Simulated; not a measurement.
All numbers below come from an electronic-structure code, DFT PBE, scalar-relativistic, plane waves, PAW. Settings: cutoff 420 eV, Γ-centred meshes spaced at most about 0.3 Å⁻¹, and about 0.25 Å⁻¹ or finer for metals (2π included), Gaussian smearing. No spin polarisation.

These are static total energies at zero pressure.

Compare these two cells of Sn3Te2, each relaxed at this level.

A.

```
CELL_PARAMETERS angstrom
2.06089 1.18986 11.07134
-2.06089 1.18986 11.07134
0.00000 -2.37971 11.07134
ATOMIC_POSITIONS crystal
Sn 0.60032 0.60032 0.60032
Sn 0.39968 0.39968 0.39968
Sn 0.00000 0.00000 0.00000
Te 0.21393 0.21393 0.21393
Te 0.78607 0.78607 0.78607
```

B.

```
CELL_PARAMETERS angstrom
8.66125 0.00000 0.00000
0.00000 8.66125 0.00000
0.00000 0.00000 4.17059
ATOMIC_POSITIONS crystal
Sn 0.14855 0.64855 0.50000
Sn 0.85145 0.35145 0.50000
Sn 0.64855 0.85145 0.50000
Sn 0.35145 0.14855 0.50000
Sn 0.00000 0.00000 0.00000
Sn 0.50000 0.50000 0.00000
Te 0.33705 0.83705 0.00000
Te 0.66295 0.16295 0.00000
Te 0.16295 0.33705 0.00000
Te 0.83705 0.66295 0.00000
```

Problem. Which form is favoured at zero pressure, and by what margin per atom?

Solution. A is lower, by 37 meV/atom. A has space group R-3m (No. 166), 32.6 Å³/atom and no gap on its mesh; B has space group P4/mbm (No. 127), 31.3 Å³/atom and no gap. Counting Te atoms around Sn (those within 1.25 times the shortest such distance or 1.15 times the sum of covalent radii; a plus sign parts nearer from farther groups; the shortest distance is added where it is long for a bond; a slash parts the counts of unlike sites), A has Sn 3/6 from 4.6 Å and B has Sn 4/2+4. In A, Sn on a site of symmetry 3m has 3 Te at 2.96 Å and 3 Sn at 3.24 Å; around Sn on a site of symmetry -3m lie 6 Sn at 3.24 Å; Te is surrounded by 3 Sn at 2.96 Å. In B, around Sn on a site of symmetry m2m lie 2 Te at 3.11 Å, 4 Te at 3.41 Å, 1 Sn at 3.64 Å and 4 Sn at 3.91 Å; around Sn on a site of symmetry 4/m lie 4 Te at 3.24 Å, 8 Sn at 3.91 Å and 2 Sn at 4.17 Å; Te has 8 Sn at 3.11–3.41 Å. Both come from invented guesses. The lowest form computed isn't among them: it has space group P4/nmm (No. 129), 31.4 Å³/atom and lies 75 meV/atom below the best shown.

Weakly bound directions are ill-defined at this level, which has no dispersion term (R-3m), and this can change margins and order among such cells. Spin–orbit coupling, which can matter for Te, is left out. Cells relaxed within their symmetry can be saddle points. Some types were kept out of the candidates beforehand, so the set may lack a known form.
